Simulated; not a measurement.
## Polymorphs of BeTeS₃

Theory: DFT PBE, scalar-relativistic, plane waves, PAW. All cells share a 420 eV cutoff and Γ-centred k meshes spaced at most about 0.3 Å⁻¹ (about 0.25 or finer for metals, 2π included). No spin polarisation.

Energies over the elements count from the elements' standard structures at the same level, with no fitted energy shifts.

These are static total energies at zero pressure. The comparison covers the computed candidates alone. No dispersion correction is applied, so the spacing and binding between layers, chains or molecules are poorly described (P-6m2, P4mm, P6/mmm), and this can change margins and order among such cells. These runs have no spin–orbit coupling, which can matter for Te. Kohn–Sham gaps at this level usually fall short of measured ones. The missing spin–orbit coupling can work the other way here. The zero gap of P4mm, Pm-3m at 25.5 Å³/atom may come from the functional, which often closes small gaps. The reference forms of S and Te are held partly by dispersion forces, which this level lacks.

Invented guesses were relaxed alike, and ends that match in structure were merged. ΔE counts from the first row. Coordination counts S atoms around Be and Te (those within 1.25 times the shortest such distance or 1.15 times the sum of covalent radii; a plus sign parts nearer from farther groups; the shortest distance is added where it is long for a bond). The ends were matched against large subsets of the Crystallography Open Database and the Materials Project, so a missing match doesn't prove that a structure is unreported.

```tsv
#	reached from	type and space group	atoms	Å³/atom	coordination	ΔE (meV/atom)	gap on mesh (eV)	in databases
1	GaNi3As type (P-6m2)	P-6m2 (No. 187)	5	26.1	Be 3, Te 6	0	0.55	no match
2	CoBiO3 type (P4mm)	P4mm (No. 99)	5	20.2	Be 1+4, Te 4+4	90	0.00	no match
3	KAgF3 type (Cmmm), changed on relaxing	cubic perovskite, Pm-3m (No. 221)	5	17.1	Be 6, Te 12 from 3.1 Å	376	0.00	no match
4	random cell	P6/mmm (No. 191)	10	27.1	Be 2, Te 3	575	0.00	no match
5	random cell	Cmmm (No. 65)	5	20.6	Be 4+4 from 3.2 Å, Te 2	666	0.00	no match
6	random cell	P-62m (No. 189)	5	25.5	Be 12 from 3.5 Å, Te 3+3	1069	0.00	no match
7	Sc3InN type (Pm-3m)	cubic perovskite, Pm-3m (No. 221)	5	25.5	Be 12 from 3.6 Å, Te 6	1172	0.00	no match
```

The lowest: Space group P-6m2 (No. 187), hexagonal, a = 3.569 Å, c = 11.813 Å. Around Be lie 3 S at 2.06 Å; Te is surrounded by 6 S at 2.70 Å; around S on a site of symmetry 3m lie 3 Te at 2.70 Å; S on a site of symmetry -6m2 has 3 Be at 2.06 Å. Its energy over the elements is −0.122 eV/atom. Whether it is stable depends on the other phases of the system, which aren't compared here. An observed structure of this formula, if there is one, may be missing.

```cif
data_structure
_symmetry_space_group_name_H-M 'P 1'
_symmetry_Int_Tables_number 1
_cell_length_a 3.5692
_cell_length_b 3.5692
_cell_length_c 11.8130
_cell_angle_alpha 90.000
_cell_angle_beta 90.000
_cell_angle_gamma 120.000
_cell_volume 130.33
loop_
_atom_site_label
_atom_site_type_symbol
_atom_site_fract_x
_atom_site_fract_y
_atom_site_fract_z
_atom_site_occupancy
Be1 Be 0.00000 0.00000 0.50000 1
Te1 Te 0.33333 0.66667 0.00000 1
S1 S 0.66667 0.33333 0.85208 1
S2 S 0.66667 0.33333 0.14792 1
S3 S 0.33333 0.66667 0.50000 1
```

The second: Space group P4mm (No. 99), tetragonal, a = 4.296 Å, c = 5.478 Å. Around Be lie 1 S at 2.03 Å and 4 S at 2.29 Å; Te is surrounded by 4 S at 2.61 Å and 4 S at 3.26 Å; around S on a site of symmetry 2mm lie 2 Be at 2.29 Å and 2 Te at 2.61 Å; S on a site of symmetry 4mm is surrounded by 1 Be at 2.03 Å. Counting S atoms around Be and Te, the first has Be 3, Te 6 and the second has Be 1+4, Te 4+4. Cells relaxed within their symmetry can be saddle points.

```cif
data_structure
_symmetry_space_group_name_H-M 'P4mm'
_symmetry_Int_Tables_number 99
_cell_length_a 4.2964
_cell_length_b 4.2964
_cell_length_c 5.4784
_cell_angle_alpha 90.000
_cell_angle_beta 90.000
_cell_angle_gamma 90.000
_cell_volume 101.13
loop_
_atom_site_label
_atom_site_type_symbol
_atom_site_symmetry_multiplicity
_atom_site_Wyckoff_symbol
_atom_site_fract_x
_atom_site_fract_y
_atom_site_fract_z
_atom_site_occupancy
Be1 Be 1 b 0.50000 0.50000 0.57956 1
Te1 Te 1 a 0.00000 0.00000 0.99374 1
S1 S 2 c 0.50000 0.00000 0.72341 1
S2 S 1 b 0.50000 0.50000 0.20837 1
```

Some structure types and database cells were kept out of the candidates from the start, so a known form may be missing.
